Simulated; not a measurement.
Input

```yaml
crystal:
  lattice:
    - [2.4585691809, 0.0, 0.0]
    - [-1.2292845905, 2.1291833676, 0.0]
    - [0.0, 0.0, 7.9680715771]
  atoms:
    - { symbol: Co, position: [0.0, 0.0, 1.0], spin: 1.58 }
    - { symbol: Co, position: [0.0, 0.0, 0.5], spin: 1.58 }
    - { symbol: Co, position: [0.3333333333, 0.6666666667, 0.25], spin: 1.6 }
    - { symbol: Co, position: [0.6666666667, 0.3333333333, 0.75], spin: 1.6 }
hamiltonian:
  xc: lda
  pseudopotentials:
    kind: paw
    paw:
      Co: "pseudopotentials/Co.paw"
basis:
  ecutwfc: 420
  fft_grid_basis: typed
kpoints:
  mp_grid: { grid: [17, 17, 5], shift: [0, 0, 0] }
magnetization:
  spin_polarized: true
scf:
  occupations: { method: fermi_dirac, width: 0.05 }
  lower_state_search: "off"
output:
  stress: true
```

and its output:

```
Warning: the record states the generating functional pbe (its physics header spells it `PBE`), which answers neither for hamiltonian.xc's functional nor for the lda family's — results may be inconsistent (PPs are generated against a specific XC)
Engine: dft, aarch64-unknown-linux-gnu
Pseudopotentials: kind: paw
Pseudopotential: Co, paw, valence charge 17, recommended cutoff 420 eV (normal) 
Functional definition: SPW92
  exchange = slater_x
  correlation = pw_c
Crystal: 4 atoms, lattice volume = 41.711 Å³
Basis set: ecut = 420 eV, 789 PW (Γ)
Bands: 45, of which v1, the nominal top of the filled ones, is band 34 counted from 1 (33 counted from 0)
Symmetry: 24 space group operations
Space group: P63/mmc (ITA 194), of the structure as read, at distance tolerance 3.5e-5 Å
Magnetic group: BNS 194.263 (UNI 1493), of the structure as read, at distance tolerance 3.5e-5 Å
k-points: 99 of 1445
Non-local potential: Co, projectors of the file, l = 0: 3, l = 1: 2, l = 2: 3, l = 3: 1
PAW form: soft (Blöchl's): semilocal exchange-correlation on the pseudo side does not see the compensation charge
PAW frozen core: Co, regenerated for the run's functional, and the local potential with it (the file was generated under x = pbe(κ = 0.804, μ = 0.2195149727645171), c = pbe(β = 0.06672455060314922))
PAW one-centre angular grid: Co, 590 points (default); XC on 64 Gauss nodes
Initial density: superposition of atomic densities (chi_scale 0.1, normalization cell)
Starting moments: Σ|m| = 6.36 μB on 4 of 4 sites
Initial wavefunctions: pseudopotential atomic-orbital guess
Functional: x = slater, c = lda
iter 1 solved again at ethr=1.73e-3 eV; its pass at ethr=3.10e-3 eV (dr2=1.17e0 eV) is discarded
SCF iter   1: F=—  HF=-20251.031610 eV  |F-HF|=—  |Δ(HF+E_count)|=         —  Δρ=7.03e-2 (↑1.52e-2 ↓7.03e-2)  dr2=1.18e0  dr2_m=4.48e-1  M=6.011 μB ∫|m|=6.121 μB  β_m=1.00  ethr=1.73e-3  ⟨swp⟩=1.1  Hψ=40000  notcnv=0
spin=Collinear: Kerker preconditioning applied to the charge; magnetization (m = ρ↑ − ρ↓) channel mixes plain (no charge-response kernel on spin).
SCF iter   2: F=—  HF=-20250.808013 eV  |F-HF|=—  |Δ(HF+E_count)|=   2.24e-1  Δρ=2.21e-2 (↑4.45e-3 ↓2.21e-2)  dr2=1.49e-1  dr2_m=3.77e-2  M=6.046 μB ∫|m|=6.323 μB  β_m=1.00  ethr=1.73e-3  ⟨swp⟩=2.0  Hψ=12634  notcnv=0
SCF iter   3: F=—  HF=-20250.824780 eV  |F-HF|=—  |Δ(HF+E_count)|=   1.68e-2  Δρ=1.59e-2 (↑5.88e-3 ↓1.59e-2)  dr2=1.45e-1  dr2_m=1.50e-2  M=6.092 μB ∫|m|=6.412 μB  β_m=0.30  ethr=2.19e-4  ⟨swp⟩=2.6  Hψ=15685  notcnv=0  defer=210
SCF iter   4: F=—  HF=-20250.901348 eV  |F-HF|=—  |Δ(HF+E_count)|=   7.66e-2  Δρ=6.62e-3 (↑4.43e-3 ↓6.62e-3)  dr2=1.00e-2  dr2_m=8.64e-3  M=6.129 μB ∫|m|=6.463 μB  β_m=1.00  ethr=2.14e-4  ⟨swp⟩=2.0  Hψ=10546  notcnv=0  defer=232
SCF iter   5: F=—  HF=-20250.945441 eV  |F-HF|=—  |Δ(HF+E_count)|=   4.41e-2  Δρ=5.49e-3 (↑5.49e-3 ↓3.30e-3)  dr2=1.73e-2  dr2_m=9.70e-4  M=6.153 μB ∫|m|=6.502 μB  β_m=1.00  ethr=1.47e-5  ⟨swp⟩=2.2  Hψ=17452  notcnv=0  defer=266
SCF iter   6: F=—  HF=-20250.963106 eV  |F-HF|=—  |Δ(HF+E_count)|=   1.77e-2  Δρ=4.07e-3 (↑4.07e-3 ↓9.08e-4)  dr2=5.60e-3  dr2_m=1.18e-3  M=6.179 μB ∫|m|=6.538 μB  β_m=1.00  ethr=1.47e-5  ⟨swp⟩=2.1  Hψ=12642  notcnv=0  defer=267
SCF iter   7: F=—  HF=-20250.972133 eV  |F-HF|=—  |Δ(HF+E_count)|=   9.03e-3  Δρ=2.22e-3 (↑8.31e-4 ↓2.22e-3)  dr2=6.48e-4  dr2_m=5.45e-4  M=6.201 μB ∫|m|=6.567 μB  β_m=1.00  ethr=8.23e-6  ⟨swp⟩=2.3  Hψ=13962  notcnv=0  defer=267
SCF iter   8: F=—  HF=-20250.981859 eV  |F-HF|=—  |Δ(HF+E_count)|=   9.73e-3  Δρ=2.81e-3 (↑1.11e-3 ↓2.81e-3)  dr2=2.54e-3  dr2_m=3.40e-4  M=6.218 μB ∫|m|=6.591 μB  β_m=0.30  ethr=9.53e-7  ⟨swp⟩=2.0  Hψ=14431  notcnv=0  defer=267
Mixer restart at iter 8: flushing history
spin-set hold released at iteration 8 (site moments contracting): the magnetisation degrees of freedom join the quasi-Newton model from the next iteration; the mixer history was flushed
SCF iter   9: F=—  HF=-20250.987978 eV  |F-HF|=—  |Δ(HF+E_count)|=   6.12e-3  Δρ=2.82e-3 (↑5.66e-4 ↓2.82e-3)  dr2=1.92e-3  dr2_m=6.42e-4  M=6.231 μB ∫|m|=6.607 μB  β_m=0.65  ethr=9.53e-7  ⟨swp⟩=2.3  Hψ=10532  notcnv=0  defer=267
SCF iter  10: F=—  HF=-20250.995971 eV  |F-HF|=—  |Δ(HF+E_count)|=   7.99e-3  Δρ=8.77e-3 (↑3.45e-3 ↓8.77e-3)  dr2=4.80e-2  dr2_m=4.03e-3  M=6.272 μB ∫|m|=6.664 μB  β_m=0.41  ethr=9.53e-7  ⟨swp⟩=2.0  Hψ=16875  notcnv=0  defer=267  recentre
SCF iter  11: F=—  HF=-20250.994171 eV  |F-HF|=—  |Δ(HF+E_count)|=   1.80e-3  Δρ=1.66e-3 (↑1.66e-3 ↓1.66e-3)  dr2=9.68e-4  dr2_m=7.63e-4  M=6.269 μB ∫|m|=6.659 μB  β_m=0.63  ethr=9.53e-7  ⟨swp⟩=2.0  Hψ=16769  notcnv=0  defer=268
SCF iter  12: F=—  HF=-20250.994356 eV  |F-HF|=—  |Δ(HF+E_count)|=   1.85e-4  Δρ=9.80e-4 (↑1.87e-4 ↓9.80e-4)  dr2=3.02e-4  dr2_m=6.88e-5  M=6.277 μB ∫|m|=6.672 μB  β_m=0.57  ethr=9.53e-7  ⟨swp⟩=2.4  Hψ=14098  notcnv=0  defer=268
SCF iter  13: F=—  HF=-20250.994290 eV  |F-HF|=—  |Δ(HF+E_count)|=   6.63e-5  Δρ=2.20e-4 (↑2.20e-4 ↓1.19e-4)  dr2=2.93e-5  dr2_m=1.50e-6  M=6.280 μB ∫|m|=6.676 μB  β_m=0.66  ethr=4.44e-7  ⟨swp⟩=2.1  Hψ=12201  notcnv=0  defer=268
SCF iter  14: F=—  HF=-20250.994296 eV  |F-HF|=—  |Δ(HF+E_count)|=   6.07e-6  Δρ=3.53e-5 (↑3.11e-5 ↓3.53e-5)  dr2=8.24e-7  dr2_m=1.02e-7  M=6.281 μB ∫|m|=6.677 μB  β_m=0.75  ethr=4.31e-8  ⟨swp⟩=1.7  Hψ=10043  notcnv=0  defer=275
SCF iter  15: F=—  HF=-20250.994297 eV  |F-HF|=—  |Δ(HF+E_count)|=   1.18e-6  Δρ=3.59e-5 (↑2.54e-5 ↓3.59e-5)  dr2=6.62e-7  dr2_m=1.51e-8  M=6.281 μB ∫|m|=6.678 μB  β_m=0.87  ethr=1.21e-9  ⟨swp⟩=2.0  Hψ=15302  notcnv=0  defer=276
iter 16 met the thresholds in force, and the SCF goes on: an eigenvalue changes by 0.87 meV, over its tolerance of 0.50 meV (output.eigenvalues, Limitations)
SCF iter  16: F=-20250.994297 eV  HF=-20250.994297 eV  |F-HF|=5.26e-8  |Δ(HF+E_count)|=   1.62e-7  Δρ=9.43e-6 (↑2.74e-6 ↓9.43e-6)  dr2=5.70e-8  dr2_m=4.59e-9  M=6.281 μB ∫|m|=6.678 μB  β_m=0.85  ethr=1.47e-10  ⟨swp⟩=2.5  Hψ=31635  notcnv=0
SCF iter  17: F=-20250.994297 eV  HF=-20250.994297 eV  |F-HF|=5.82e-9  |Δ(HF+E_count)|=   1.07e-9  Δρ=2.88e-6 (↑1.06e-6 ↓2.88e-6)  dr2=6.09e-9  dr2_m=3.62e-10  M=6.281 μB ∫|m|=6.678 μB  ethr=8.39e-11  ⟨swp⟩=2.0  Hψ=22781  notcnv=0
SCF 1 converged in 17 iterations: F = -20250.994297 eV  dr2 = 6.09e-9
SCF converged after 17 iterations
an eigenvalue changed by more than its tolerance at an iteration that met the thresholds in force, so the SCF went on 1 time: the last check found none over its tolerance
Magnetization: 6.2812 μB (37.1406 up, 30.8594 down)
Absolute magnetization: 6.6793 μB (∫|ρ↑−ρ↓|, with the PAW one-centre terms)
Spin contamination: 0.0681 ħ² per cell (⟨S²⟩ above its minimum at these occupations)
Per-site moments (μB) at R_I (Å): [(1.6069476501155975, 1.0089811917124543), (1.6069476501155973, 1.0089811917124543), (1.6256759182883973, 1.0089811917124543), (1.6256759182883969, 1.0089811917124543)]
Free energy (F): -20250.994297 eV
Harris-Foulkes:  -20250.994297 eV  (|F-HF|=5.82e-9)
Internal energy: -20250.964286 eV  (E = F + TS)
E sigma→0 (E₀):  -20250.979292 eV
Entropy (-TS):   -0.030011 eV (-7.503 meV/atom)
Fermi energy:    19.178709 eV
--- Per-component energies (eV) ---
  E_band       = -930.548089
  E_kinetic    = 1820.008385
  E_local      = -11118.777787  (includes V_loc(G=0)·N_el)
  E_nonlocal   = 1836.643260
  E_hartree    = 4653.811784
  E_xc         = -632.047096
  E_vxc        = -820.551194  (∫ρ·V_xc dr)
  E_paw        = -5809.301121  (= ΣΔE_a)
  E_vpaw       = -1955.495998  (= ΣTr[D̂ρ^β])
  E_aug_tail   = 0.000129  (compensation charges beyond the density's cutoff)
  E_ewald      = -11002.974842
  E_core_change = 1.673002  (= ΣΔE_core)
  E_smearing   = -0.030011  (= −TS)
  E_closure    = -0.000000  (closes the sum)
  Σ components = -20250.994297   (vs F -20250.994297, Δ=0.00e0)
--- Stress (GPa, compression-positive) ---
       -9.316553      -0.000000       0.000000
       -0.000000      -9.316553       0.000000
        0.000000       0.000000      -9.639749
  P = ⅓ Tr σ = -9.4243 GPa (-94.243 kbar)
```

The run behind this (4 atoms in its input) took 24 s (wall time) on 2 threads of Arm Neoverse V1. The host was shared with other jobs. The program was a development build.
